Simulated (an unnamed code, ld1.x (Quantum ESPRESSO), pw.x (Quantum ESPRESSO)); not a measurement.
## Equation-of-state test of one TM potential (Al)

Al, norm-conserving Troullier–Martins (Kleinman–Bylander form), made with ld1.x (Quantum ESPRESSO) 7.5 (PBEsol, scalar-relativistic). Core [Ne], reference 3s2 3p1. Waves: 3p (bound): rc 2.95 bohr; 3d channel at 0.05 Ry: rc 2.65 bohr; 3s (bound): rc 1.45 bohr. Local part: the s channel. Core correction: Bessel-smoothed model core inside 1.20 bohr.

Atomic tests: cutoffs needed: 35 Ry and 70 Ry (the cutoffs (Ry, on a coarse ladder) from which the occupation-weighted sum of valence levels, in a spherical-Bessel basis at the reference potential, stays within 10 and 1 mRy of its value at 400 Ry); ghost test: no extra level below or beside the all-electron valence levels (p, d, s, f tested) (spherical-Bessel basis up to 400 Ry, 20 bohr box); largest excitation error: +13 meV (all-electron minus pseudo) for 3s1 3p0, out of 7 test configurations.

Crystal test: bcc Al in pw.x 7.5, no spin, 14³ k-points, Fermi–Dirac smearing 0.01 Ry, cutoffs 85/340 Ry. The reference is all-electron LAPW (unnamed code) with the same functional, mesh and smearing; V0 and B0 come from Birch–Murnaghan fits to the pressures at five volumes. Errors are pseudo minus all-electron; Δ is the rms difference of the E(V) curves that follow from these fits, minima aligned, over ±6 % about the mean V0. Mesh and smearing are coarse, so the numbers serve the comparison and aren't converged zero-temperature values; the lattice is a test structure that the element need not adopt.

All-electron: a0 = 3.215 Å (V0 = 16.61 Å³/atom), B0 = 72.6 GPa.

**Question.** How far does the potential miss the all-electron equation of state?

**Answer.** mean pressure error (GPa): -1.00; a0 (Å): 3.200; a0 error (%): -0.46; B0 error (%): +1.1; Δ (meV/atom): 3.6. The largest radius (2.95 bohr) exceeds half the bond length (2.63 bohr), so the spheres overlap, which is one possible source of error among others.

```json
{"V (Å³/atom)": "15.746", "P all-electron (GPa)": "4.37", "P pseudo (GPa)": "3.18"}
{"V (Å³/atom)": "16.161", "P all-electron (GPa)": "2.13", "P pseudo (GPa)": "1.04"}
{"V (Å³/atom)": "16.575", "P all-electron (GPa)": "0.16", "P pseudo (GPa)": "-0.82"}
{"V (Å³/atom)": "16.989", "P all-electron (GPa)": "-1.55", "P pseudo (GPa)": "-2.46"}
{"V (Å³/atom)": "17.404", "P all-electron (GPa)": "-3.06", "P pseudo (GPa)": "-3.89"}
```

**Question.** At the middle volume, how do free energy and pressure move when the wave cutoff is lowered (ecutrho kept at four times it)?

**Answer.**

```csv
cutoff (Ry),shift of F (meV/atom),shift of P (GPa)
38,+28.8,-0.40
51,+23.0,-0.36
68,+3.7,-0.31
```

The run at the middle volume (104 k-points, 6 iterations) took about 7 s on one core of a shared host (Neoverse-V2, 32 threads, 247 GiB, load 43).
